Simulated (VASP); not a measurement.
# SnGe7 (Amm2) in VASP: notebook

One crystal, SnGe7, is run at these levels: PBEsol; tasks: band structure.

Program: VASP 6.6.1. These are calculated values, not measurements. Logs are shortened: lines on timing, memory, paths and dates and some standing lists are left out, and cuts for length are marked.

## 1. The crystal as given

Symmetry: Amm2, No. 38, orthorhombic system. The conventional cell has a = 4.088 Å, b = 8.193 Å, c = 11.601 Å, α = 90.00°, β = 90.00°, γ = 90.00°. Sn (site symmetry mm2) has 4 Ge at 2.57 to 2.60 Å as nearest neighbours. Ge (site symmetry m) is surrounded by 4 Ge at 2.44 to 2.51 Å. Ge (site symmetry mm2) is surrounded by 4 Ge at 2.47 to 2.51 Å. Around Ge (site symmetry mm2) lie 2 Ge at 2.44 Å and 2 Sn at 2.57 Å. Ge (site symmetry m) is surrounded by 3 Ge at 2.47 to 2.48 Å and 1 Sn at 2.60 Å. Ge (site symmetry mm2) has 4 Ge at 2.51 Å as nearest neighbours.

The cell was built by a generator and needn't be a form met in nature.

## 2. Band structure, PBEsol

File INCAR:

```
PREC     = Accurate       # precision mode
ENCUT    = 520            # plane-wave cutoff, eV
EDIFF    = 1E-7           # SCF threshold, eV
ISMEAR   = 0              # smearing method
SIGMA    = 0.03           # smearing width, eV
LREAL    = False          # projectors in reciprocal space
LASPH    = True           # aspherical terms in the spheres
NELM     = 80             # most SCF steps
ALGO     = Normal         # electronic algorithm
ISIF     = 2              # what is computed and relaxed
LWAVE    = False          # write WAVECAR
LCHARG   = False          # write CHGCAR
GGA      = PS             # functional
NBANDS   = 126            # bands
ICORELEVEL= 1            
KPAR     = 4
```

File KPOINTS:

```
regular mesh
0
Gamma
  6 6 6
```

File POSCAR:

```
SnGe7                                   
1.0
   -0.0063261107      5.7871292874     -5.8003695442
    5.7808031767      5.7808031767      0.0000000000
    5.7871292874     -0.0063261107     -5.8003695442
  Sn              Ge            
     2    14
Direct
     0.5003662318305058    0.9996337681694942    0.5003662318305058
     0.5003662318305058    0.4996337681694942    0.5003662318305058
     0.0003513480525039    0.0000246590477528    0.4995993338519976
     0.0003513480525039    0.5000246590477527    0.4995993338519976
     0.4995993338519976    0.0000246590477528    0.0003513480525039
     0.4995993338519976    0.5000246590477527    0.0003513480525039
     0.0005399913318569    0.9994600086681432    0.0005399913318569
     0.0005399913318569    0.4994600086681431    0.0005399913318569
     0.3653837923231977    0.3846162076768023    0.3653837923231977
     0.3653837923231977    0.8846162076768024    0.3653837923231977
     0.8883275263375265    0.3708155377447801    0.3700413981729062
     0.8883275263375265    0.8708155377447802    0.3700413981729062
     0.3700413981729062    0.3708155377447801    0.8883275263375265
     0.3700413981729062    0.8708155377447802    0.8883275263375265
     0.8753903780994983    0.3746096219005015    0.8753903780994983
     0.8753903780994983    0.8746096219005017    0.8753903780994983
```

File KPOINTS_OPT:

```
explicit points
6
Reciprocal
 0.0000000000  0.0000000000  0.0000000000 1
 0.3750000000  0.3750000000  0.7500000000 1
 0.5000000000  0.5000000000  0.5000000000 1
 0.6250000000  0.2500000000  0.6250000000 1
 0.5000000000  0.2500000000  0.7500000000 1
 0.5000000000  0.0000000000  0.5000000000 1
```

Potentials or basis: VASP PAW PBE potentials, release 64 (Sn_d, Ge_d).

The run is started by

```
$ cat potpaw_PBE.64/Sn_d/POTCAR potpaw_PBE.64/Ge_d/POTCAR > POTCAR
$ mpirun -np 4 vasp_std > vasp.out
```

OUTCAR:

```text
PREC = Accurate
   ENCUT = 520
   EDIFF = 1E-7
   ISMEAR = 0
   LREAL = False
   LASPH = True
   NELM = 80
   ISIF = 2
   GGA = PS

 ion  position               nearest neighbor table
   1  0.500  1.000  0.500-   9 2.57  10 2.57  12 2.60  14 2.60
   2  0.500  0.500  0.500-   9 2.57  10 2.57  11 2.60  13 2.60
   3  0.000  0.000  0.500-  10 2.44  11 2.48  12 2.48  16 2.51
   4  0.000  0.500  0.500-   9 2.44  12 2.48  11 2.48  15 2.51
   5  0.500  0.000  0.000-  10 2.44  13 2.48  14 2.48  16 2.51
   6  0.500  0.500  0.000-   9 2.44  14 2.48  13 2.48  15 2.51
[... 8 lines left out ...]
  15  0.875  0.375  0.875-   8 2.51   7 2.51   4 2.51   6 2.51
  16  0.875  0.875  0.875-   7 2.51   8 2.51   3 2.51   5 2.51

  LATTYP: Found a body centered orthorhombic cell.
 ALAT       =     8.1752902539
 B/A-ratio  =     1.0021886615
 C/A-ratio  =     1.4190002713

  Lattice vectors:

 A1 = (   5.7871292874,  -0.0063261107,   5.8003695442)
 A2 = (  -5.7871292874,   0.0063261107,   5.8003695442)
 A3 = (   0.0063261107,  -5.7871292874,  -5.8003695442)

Analysis of symmetry for initial positions (statically):
=====================================================================
 Subroutine PRICEL returns following result:

  LATTYP: Found a base centered orthorhombic cell.
 ALAT       =     8.1931831970
 B/A-ratio  =     1.4159013426
 C/A-ratio  =     0.4989080591

  Lattice vectors:

 A1 = (   2.8967276990,  -2.8967276990,   5.8003695442)
 A2 = (   2.8967276990,  -2.8967276991,  -5.8003695442)
 A3 = (   2.8904015884,   2.8904015884,   0.0000000000)

   2 primitive cells build up your supercell.

 Routine SETGRP: Setting up the symmetry group for a
 body centered orthorhombic supercell.

 Subroutine GETGRP returns: Found  4 space group operations
 (whereof  4 operations were pure point group operations)
 out of a pool of  8 trial point group operations.

The static configuration has the point symmetry C_2v.

Analysis of symmetry for dynamics (positions and initial velocities):
=====================================================================
 Subroutine PRICEL returns following result:

  LATTYP: Found a base centered orthorhombic cell.
 ALAT       =     8.1931831970
[... 146 lines left out ...]
   EFERMI_NEDOS =   21; number of points for ismear=-14 and -15
   IALGO  =     38    algorithm
   IMIX   =      4    mixing-type and parameters
     AMIX     =   0.40;   BMIX     =  1.00
     AMIX_MAG =   1.60;   BMIX_MAG =  1.00
  volume/ion in A,a.u.               =      24.28       163.87
  Fermi-wavevector in a.u.,A,eV,Ry     =   1.362554  2.574853 25.259936  1.856553
  Thomas-Fermi vector in A             =   2.489033
   LORBIT       =      0    0 simple, 1 ext, 2 COOP (PROOUT), +10 PAW based schemes
   GGA     = PS    functional components
   LHFCALC =     F    Hartree Fock is set to
   AEXX    =    0.0000 exact exchange contribution
   IVDW    =     0    specifies the selected vdW correction
   LEPSILON=     F    determine dielectric tensor
   LRPA    =     F    only Hartree local field effects (RPA)
 non-spin polarized calculation
 Gauss-broadening in eV      SIGMA  =   0.03
  energy-cutoff  :      520.00
  volume of cell :      388.52
 maximum number of plane-waves:     10483
 NGX is ok and might be reduce to    64
   NGX = 31   NGY = 31   NGZ = 31

 number of electron     223.9999967 magnetization

 Free energy of the ion-electron system (eV)
  ---------------------------------------------------
  ext. energy  EPLUGINS =         0.00000000
  ---------------------------------------------------
  free energy    TOTEN  =       -77.04857844 eV

  energy without entropy =      -77.04755333  energy(sigma->0) =      -77.04806589

 the core state eigenenergies are
   1-  1s -28997.8217  2s  -4369.3591  2p  -3920.9759  3s   -835.5716  3p   -689.1190
       3d   -463.8372  4s   -124.4455  4p    -80.2179
   2-  1s -28997.8217  2s  -4369.3591  2p  -3920.9759  3s   -835.5716  3p   -689.1190
       3d   -463.8372  4s   -124.4455  4p    -80.2179
   3-  1s -10950.3332  2s  -1362.1344  2p  -1188.9997  3s   -158.9778  3p   -106.1046

   4-  1s -10950.3332  2s  -1362.1344  2p  -1188.9997  3s   -158.9778  3p   -106.1046

   5-  1s -10950.3332  2s  -1362.1344  2p  -1188.9997  3s   -158.9778  3p   -106.1046
[... 19 lines left out ...]
  15-  1s -10950.4270  2s  -1362.2166  2p  -1189.0835  3s   -159.0517  3p   -106.1782

  16-  1s -10950.4270  2s  -1362.2166  2p  -1189.0835  3s   -159.0517  3p   -106.1782

 E-fermi :   4.8615     XC(G=0):  -9.9156

 val. band max:        4.8549420832   @ k =   0.1667   0.0000  -0.0000
 cond. band min:       4.8644644044   @ k =  -0.1667   0.0000   0.1667
 fundamental gap:      0.0095223212
 Fermi energy:         4.8614528537

 k-point     1 :       0.0000    0.0000    0.0000
  band No.  band energies     occupation
      1     -19.9768      2.00000
      2     -19.9730      2.00000
      3     -19.9645      2.00000
      4     -19.9599      2.00000
      5     -19.9547      2.00000
      6     -19.9515      2.00000
[... 3037 lines left out ...]
    123       7.9625      0.00000
    124       7.9820      0.00000

 [... further k-points ...]

 [bands above 124 left out]

------------------------ aborting loop because EDIFF is reached ----------------------------------------

  FORCE on cell =-STRESS in cart. coord.  units (eV):
  Direction    XX          YY          ZZ          XY          YZ          ZX
  --------------------------------------------------------------------------------------
  -------------------------------------------------------------------------------------
  Total       -0.0994842     -0.0994842     -0.1013606     -0.0045822      0.0000000      0.0000000
  in kB       -0.4102545     -0.4102545     -0.4179923     -0.0188959      0.0000000      0.0000000
  external PRESSURE =      -0.4128338 kB  Pullay stress =       0.0000000 kB

 VOLUME and BASIS-vectors are now :
 -----------------------------------------------------------------------------
  energy-cutoff  :      520.00
  volume of cell :      388.52
      direct lattice vectors                 reciprocal lattice vectors
    -0.006326111  5.787129287 -5.800369544    -0.086304281  0.086304281 -0.086201404
     5.780803177  5.780803177  0.000000000     0.086493171  0.086493171  0.086201404
     5.787129287 -0.006326111 -5.800369544     0.086304281 -0.086304281 -0.086201404

 POSITION                                       TOTAL-FORCE (eV/Angst)
 -----------------------------------------------------------------------------------
      8.67120      8.67120     -5.80462        -0.000000     -0.000000     -0.000923
      5.78080      5.78080     -5.80462        -0.000000     -0.000000     -0.000923
      2.89139     -0.00098     -2.89990         0.001879     -0.001879      0.002291
      5.78179      2.88942     -2.89990         0.001879     -0.001879      0.002291
     -0.00098      2.89139     -2.89990        -0.001879      0.001879      0.002291
      2.88942      5.78179     -2.89990        -0.001879      0.001879      0.002291
[... 8 lines left out ...]
      7.22600      7.22600    -10.15518        -0.000000     -0.000000     -0.003966
     10.11641     10.11641    -10.15518        -0.000000     -0.000000     -0.003966
 -----------------------------------------------------------------------------------
    total drift:                                0.000001      0.000001     -0.001564

  FREE ENERGIE OF THE ION-ELECTRON SYSTEM (eV)
  ---------------------------------------------------
  free  energy   TOTEN  =       -77.0485784442 eV

  energy  without entropy=      -77.0475533348  energy(sigma->0) =      -77.04806589
```

stdout:

```text
POSCAR found type information on POSCAR SnGe
 POSCAR found :  2 types and      16 ions
 scaLAPACK will be used
 -----------------------------------------------------------------------------
|                                                                             |
|                                                                             |
|     You enforced a specific xc type in the INCAR file but a different       |
|     I HOPE YOU KNOW WHAT YOU ARE DOING!                                     |
|                                                                             |
 -----------------------------------------------------------------------------

 LDA part: xc-table for (Slater+PW92), standard interpolation
 POSCAR, INCAR and KPOINTS ok, starting setup
 FFT: planning ... GRIDC
 FFT: planning ... GRID_SOFT
 FFT: planning ... GRID
 WAVECAR not read
 entering main loop
 Start KPOINTS_OPT (optional k-point list driver)
k-point batch [1-6\6]
```

Wall time 15 min (4 MPI ranks of AMD EPYC 9R45 (Zen 5), shared host); peak memory 2.4 GiB.

Results:

| Item | Value |
| --- | --- |
| Free energy | -77.0486 eV |
| Pressure | 0.0 GPa |
| Largest force | 0.005 eV/Å |
| Band gap along the path | none (metal or under the smearing width) |

Forces in eV/Å, atoms in the order of the input:
```
Sn   0.000  0.000 -0.001
Sn   0.000  0.000 -0.001
Ge   0.002 -0.002  0.002
Ge   0.002 -0.002  0.002
Ge  -0.002  0.002  0.002
Ge  -0.002  0.002  0.002
Ge   0.000  0.000 -0.002
Ge   0.000  0.000 -0.002
Ge   0.000  0.000  0.005
Ge   0.000  0.000  0.005
Ge   0.001 -0.001 -0.001
Ge   0.001 -0.001 -0.001
Ge  -0.001  0.001 -0.001
Ge  -0.001  0.001 -0.001
Ge   0.000  0.000 -0.004
Ge   0.000  0.000 -0.004
```

Levels at points of the mesh, in eV from the Fermi level:
```tsv
k point	band 109	band 110	band 111	band 112	band 113	band 114	band 115	band 116
(0.00, 0.00, 0.00)	-1.08	-0.62	-0.19	-0.14	0.06	0.07	0.15	0.17
(0.50, 0.00, 0.00)	-1.01	-0.99	-0.63	-0.49	0.17	0.74	1.12	1.15
(0.00, 0.50, 0.00)	-0.78	-0.78	-0.77	-0.77	0.42	0.42	1.26	1.26
(0.50, 0.50, 0.00)	-1.42	-1.42	-1.28	-1.28	0.93	0.93	1.74	1.74
(0.50, 0.00, 0.50)	-1.61	-1.59	-1.21	-1.02	0.89	0.98	1.55	1.58
```

Core levels (eV, on the scale of the bands):
```csv
atom,levels
1 Sn,"1s -28997.8, 2s -4369.4, 2p -3921.0, 3s -835.6, 3p -689.1, 3d -463.8, 4s -124.4, 4p -80.2"
2 Sn,"1s -28997.8, 2s -4369.4, 2p -3921.0, 3s -835.6, 3p -689.1, 3d -463.8, 4s -124.4, 4p -80.2"
3 Ge,"1s -10950.3, 2s -1362.1, 2p -1189.0, 3s -159.0, 3p -106.1"
4 Ge,"1s -10950.3, 2s -1362.1, 2p -1189.0, 3s -159.0, 3p -106.1"
5 Ge,"1s -10950.3, 2s -1362.1, 2p -1189.0, 3s -159.0, 3p -106.1"
6 Ge,"1s -10950.3, 2s -1362.1, 2p -1189.0, 3s -159.0, 3p -106.1"
```

Caveat: the PAW data sets were made with another functional, which shifts forces and pressure a little; spin-orbit coupling is left out, which moves the levels of the heavy elements.

(Part 1 of 2 ends here.)
